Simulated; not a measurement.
**Relaxing an invented Ge3As2 structure**

Theory: DFT PBE, scalar-relativistic, plane waves, PAW. Cutoff 420 eV, Gaussian smearing, Γ-centred meshes. Cell and atoms relax first on a coarse mesh, the cell is then made exact in the group found at 0.06 to 0.08 Å, and last on a converged mesh; the steps can't lower the symmetry of their start. No spin polarisation.

The guess for Ge3As2 was made by a generator: random cell by space group and Wyckoff sites (P6_3/mmc, No. 194). Its size is a rough estimate.

```cif
data_structure
_symmetry_space_group_name_H-M 'P6_3/mmc'
_symmetry_Int_Tables_number 194
_cell_length_a 4.5670
_cell_length_b 4.5670
_cell_length_c 11.5121
_cell_angle_alpha 90.000
_cell_angle_beta 90.000
_cell_angle_gamma 120.000
_cell_volume 207.95
loop_
_atom_site_label
_atom_site_type_symbol
_atom_site_symmetry_multiplicity
_atom_site_Wyckoff_symbol
_atom_site_fract_x
_atom_site_fract_y
_atom_site_fract_z
_atom_site_occupancy
Ge1 Ge 2 a 0.00000 0.00000 0.00000 1
Ge2 Ge 4 e 0.00000 0.00000 0.17075 1
As1 As 4 f 0.33333 0.66667 0.04521 1
```

Energies over the elements count from the elements' standard structures at the same level, with no fitted energy shifts.

Q: Which structure results?

A: The symmetry stays P6_3/mmc (No. 194). The volume per atom grows by 12.9 %, from 20.8 to 23.5 Å³. The shortest distance goes from 1.82 Å (Ge–Ge) to 2.60 Å (Ge–As). The ratio c/a of the conventional cell changes by a factor of 1.95. Conventional cell: a = 3.804 Å, c = 18.739 Å. Ge on a site of symmetry -3m is surrounded by 6 As at 2.89 Å, 2 Ge at 3.26 Å and 6 Ge at 3.80 Å; Ge on a site of symmetry 3m is surrounded by 3 As at 2.60 Å, 1 Ge at 2.85 Å and 1 Ge at 3.26 Å; around As lie 3 Ge at 2.60 Å and 3 Ge at 2.89 Å.

```
Ge As
1.0
     3.80411    0.00000    0.00000
    -1.90205    3.29445    0.00000
     0.00000    0.00000   18.73866
Ge As
6 4
Direct
  0.00000 0.00000 0.00000
  0.00000 0.00000 0.50000
  0.00000 0.00000 0.17392
  0.00000 0.00000 0.32608
  0.00000 0.00000 0.82608
  0.00000 0.00000 0.67392
  0.33333 0.66667 0.09984
  0.33333 0.66667 0.40016
  0.66667 0.33333 0.90016
  0.66667 0.33333 0.59984
```

Q: How does it come out in energy, and is it a metal?

A: The formation energy is +0.19 eV/atom. The gap on the 12×12×2 mesh of the 10-atom cell is 0 eV (a metal).

The separate elements lie lower, so it is unstable against them.

The last run used Gaussian smearing of 0.10 eV. The reference form of As is held partly by dispersion forces, which this level lacks. A structure relaxed within its symmetry needn't be a true minimum. Another cell of the same search, in Imm2, lies 69 meV/atom lower, so this cell isn't the stable form at this level.

Run times: 4 of the runs behind this (inputs of 5 to 10 atoms; 1 unconverged or failed) lasted 30 s to 6.2 min of wall time each, on one thread of AMD EPYC 7R43 (Zen 3). Launch command: `dft run input.yaml --threads 1 --pin off --max-ram 2560MiB --backend cpu --events-out ev --progress --plain --runs-dir out`. The hosts were shared, so the times are rough. The program was a development build.
